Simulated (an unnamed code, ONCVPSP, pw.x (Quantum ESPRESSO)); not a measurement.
**What a changed setting does to a pw.x run (fcc Mg)**

Potential: optimised norm-conserving Vanderbilt (ONCV), ONCVPSP 4.0.1.1 (patched build), PBE; core [Ne], reference 3s2; waves: 3s: rc 2.65 bohr, ncon 4, nbas 7, qcut 2.3 1/bohr, 3 projectors, debl 1.7 Ha; p scattering state at 0.15 Ha: rc 2.10 bohr, ncon 4, nbas 9, qcut 4.7 1/bohr, 2 projectors, debl 2.9 Ha; d scattering state at 0.06 Ha: rc 3.06 bohr, ncon 4, nbas 7, qcut 4.2 1/bohr, 2 projectors, debl 3.9 Ha; local part: polynomial inside 1.55 bohr (lpopt 5, dvloc0 3 Ha); core correction: Teter function, fcfact 4.25, rcfact 1.25.

The reference run (k-mesh 13³, cutoffs 50/200 Ry, Fermi–Dirac 0.01 Ry, mixing_beta 0.4, conv_thr 1e-9, no spin) gives -0.06 GPa at 23.198 Å³/atom, where all-electron LAPW gives -0.07 GPa. This run, with its own iteration cap, changes input_dft to pbee, a wrong or extreme entry chosen on purpose.

```
&control
  calculation='scf', prefix='x', pseudo_dir='./', outdir='./tmp', tstress=.true., disk_io='none'
/
&system
  ibrav=0, nat=1, ntyp=1, ecutwfc=50, ecutrho=200, nbnd=8,
  occupations='smearing', smearing='fd', degauss=0.01, input_dft='pbee'
/
&electrons
  conv_thr=1e-09, mixing_beta=0.4, electron_maxstep=70
/
ATOMIC_SPECIES
Mg 1.0 Mg.UPF
CELL_PARAMETERS angstrom
  0.00000000 2.26363734 2.26363734
  2.26363734 0.00000000 2.26363734
  2.26363734 2.26363734 0.00000000
ATOMIC_POSITIONS crystal
Mg 0.0000 0.0000 0.0000
K_POINTS automatic
13 13 13 0 0 0
```

```bash
pw.x < Mg.scf.in > Mg.scf.out
```

How does the run end?

It converges in 6 iterations; the free energy moves by +15.04 eV/atom and the pressure by +27.65 GPa. The name is a misspelling that pw.x reads only in part, so most of exchange and correlation is missing and the result is not meaningful.

```
Exchange-correlation= PBEE
     Message from routine setup:
     using ibrav=0 with symmetry is DISCOURAGED, use correct ibrav instead
     lattice parameter (alat)  =       6.0495  a.u.
     unit-cell volume          =     156.5479 (a.u.)^3
     number of electrons       =         2.00
     number of Kohn-Sham states=            8
     kinetic-energy cutoff     =      50.0000  Ry
     charge density cutoff     =     200.0000  Ry
     scf convergence threshold =      1.0E-09
     Exchange-correlation= PBEE
     number of k points=    84  Fermi-Dirac smearing, width (Ry)=  0.0100
     iteration #  1     ecut=    50.00 Ry     beta= 0.40
     total energy              =      -0.88137439 Ry
     estimated scf accuracy    <       0.00646656 Ry
     iteration #  2     ecut=    50.00 Ry     beta= 0.40
     total energy              =      -0.87971868 Ry
     estimated scf accuracy    <       0.00189730 Ry
     iteration #  3     ecut=    50.00 Ry     beta= 0.40
     total energy              =      -0.87992265 Ry
     estimated scf accuracy    <       0.00000705 Ry
     iteration #  4     ecut=    50.00 Ry     beta= 0.40
     c_bands:  1 eigenvalues not converged
     total energy              =      -0.87992707 Ry
     estimated scf accuracy    <       0.00000013 Ry
     iteration #  5     ecut=    50.00 Ry     beta= 0.40
     total energy              =      -0.87992702 Ry
     estimated scf accuracy    <       0.00000010 Ry
     iteration #  6     ecut=    50.00 Ry     beta= 0.40
     the Fermi energy is    11.3588 ev
!    total energy              =      -0.87992703 Ry
     estimated scf accuracy    <          3.7E-11 Ry
     smearing contrib. (-TS)   =      -0.00201065 Ry
     The total energy is F=E-TS. E is the sum of the following terms:
     one-electron contribution =       1.26286631 Ry
     hartree contribution      =       0.00390541 Ry
     xc contribution           =      -0.00105448 Ry
     ewald contribution        =      -2.14363362 Ry
     convergence has been achieved in   6 iterations
          total   stress  (Ry/bohr**3)                   (kbar)     P=      275.96
     Message from routine punch:
     Nothing written, as per user request (disk_io='none')
```

The run took about 14 s on one core of a shared host (Neoverse-N1, 64 threads, 124 GiB, load 54).

The version of Quantum ESPRESSO was 7.5.
